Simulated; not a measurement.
The system is VAs.

```xyz
2
Lattice="3.0681 0.0000 0.0000 0.0000 3.0681 0.0000 0.0000 0.0000 3.0681" Properties=species:S:1:pos:R:3 pbc="T T T"
V     0.0000    0.0000    0.0000
As    1.5341    1.5341    1.5341
```

The cell was built by a generator and needn't be a form met in nature.

* Program: an electronic-structure code
* Task: relaxation of cell and atoms
* Functional: HSEsol
* Potentials or basis: built-in PAW
* Cutoff: 420 eV (not typed: the program's choice for these potentials)
* k mesh: 5 × 5 × 5
* Occupations: fermi-dirac, width 0.05 eV
* Spin: collinear spin, ferromagnetic start
* Starting moments: [2.0, 0.0] μB

At the start: volume 14.44 Å³/atom.

**Question.** How do energy, volume and symmetry change on relaxing?

**Answer.** It ends after 5 steps and the volume is 13.54 Å³/atom (-6.2 %); space group Pm-3m (No. 221, to 0.05 Å); moment 0.00 μB per cell.

Step by step:
| step | energy change (eV) | largest force (eV/Å) | volume (Å³) |
| --- | --- | --- | --- |
| 1 | 0.0000 | 0.0000 | 28.88 |
| 2 | -0.0553 | 0.0000 | 26.46 |
| 3 | -0.0633 | 0.0000 | 27.14 |
| 4 | -0.0635 | 0.0000 | 27.08 |
| 5 | -0.0625 | 0.0000 | 27.08 |

Final structure:
```cif
data_structure
_symmetry_space_group_name_H-M 'P 1'
_symmetry_Int_Tables_number 1
_cell_length_a 3.0028
_cell_length_b 3.0028
_cell_length_c 3.0028
_cell_angle_alpha 90.000
_cell_angle_beta 90.000
_cell_angle_gamma 90.000
_cell_volume 27.08
loop_
_atom_site_label
_atom_site_type_symbol
_atom_site_fract_x
_atom_site_fract_y
_atom_site_fract_z
_atom_site_occupancy
V1 V 0.00000 0.00000 0.00000 1
As1 As 0.50000 0.50000 0.50000 1
```

Caveat: the k mesh is coarse (spacing up to 0.41 Å⁻¹), so the values aren't converged, least of all with exact exchange; the magnetic or orbital state may not be the lowest; the plane-wave basis is chosen anew once the cell has moved, so the energies of steps on either side of that aren't comparable; the PAW data sets come from PBE, with cores solved anew for the run's functional, which leaves a small shift of forces and pressure; the starting moments weren't kept.

Timing: the HSEsol cell relaxation behind this (2 atoms in its input) needed 85 s of wall time on one NVIDIA H100 GPU, with 2 threads of AMD EPYC 7R13 (Zen 3). The host was shared, so the time is rough. The program was a development build.
